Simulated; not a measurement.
The calculation used DFT PBE, scalar-relativistic, plane waves, PAW. Settings: cutoff 420 eV, Γ-centred meshes spaced at most about 0.3 Å⁻¹, and about 0.25 Å⁻¹ or finer for metals (2π included), Gaussian smearing. No spin polarisation.

All energies are static (0 K, no zero-point motion).

Two relaxed structures of YTaTe2I:

A.

```xyz
10
Lattice="1.8643 -10.7112 0.0000 1.8643 10.7112 0.0000 0.0000 0.0000 7.5041" Properties=species:S:1:pos:R:3 pbc="T T T"
Y     1.8643   -2.0892    5.6281
Y     1.8643    2.0892    1.8760
Ta    1.8643    4.8779    5.6281
Ta    1.8643   -4.8779    1.8760
Te    1.8643   -6.9447    3.7929
Te    1.8643    6.9447    3.7112
Te    1.8643    6.9447    0.0409
Te    1.8643   -6.9447    7.4632
I     0.0000    0.0000    3.7520
I     0.0000    0.0000    0.0000
```

B.

```xyz
5
Lattice="4.0223 0.0000 0.0000 -2.0112 3.4834 0.0000 0.0000 0.0000 12.0888" Properties=species:S:1:pos:R:3 pbc="T T T"
Y     0.0000    0.0000    2.7344
Ta    0.0000    2.3223    7.3475
Te    0.0000    2.3223    4.6174
Te    0.0000    0.0000    8.8048
I     2.0112    1.1611    0.6735
```

Task: Which would you expect to be lower, and how large is the difference?

Result: A is lower, by 24 meV/atom. A has space group Cmcm (No. 63), 30.0 Å³/atom and no gap on its mesh; B has space group P3m1 (No. 156), 33.9 Å³/atom and no gap. Counting I or Te atoms around Ta and Y (for each partner element, those within 1.25 times its shortest distance or 1.15 times the sum of covalent radii, where it is the nearest in units of that sum or under 1.3), A has Y 8, Ta 6 and B has Y 6, Ta 4. In A, Y is surrounded by 4 Te at 3.16 Å, 4 I at 3.37 Å and 2 Y at 3.73 Å; Ta is surrounded by 6 Te at 2.82–2.84 Å; Te is surrounded by 3 Ta at 2.82–2.84 Å, 2 Y at 3.16 Å, 6 Te at 3.67–3.83 Å and 1 I at 3.77 Å; around I lie 4 Y at 3.37 Å, 4 I at 3.73–3.75 Å and 2 Te at 3.77 Å. In B, around Y lie 3 Te at 2.99 Å and 3 I at 3.10 Å; Ta is surrounded by 4 Te at 2.73–2.74 Å; Te on its first site has 1 Ta at 2.73 Å and 3 Y at 2.99 Å; I is surrounded by 3 Y at 3.10 Å; 1 more site not described. Both come from invented guesses.

For metals, differences of a few meV/atom aren't resolved. No dispersion correction is applied, so the spacing and binding between layers, chains or molecules are poorly described (P3m1), and this can change margins and order among such cells. Spin–orbit coupling, which can matter for I, Ta and Te, is left out. A magnetic state wasn't ruled out in cells without spin, among them P3m1. Cells relaxed within their symmetry can be saddle points.
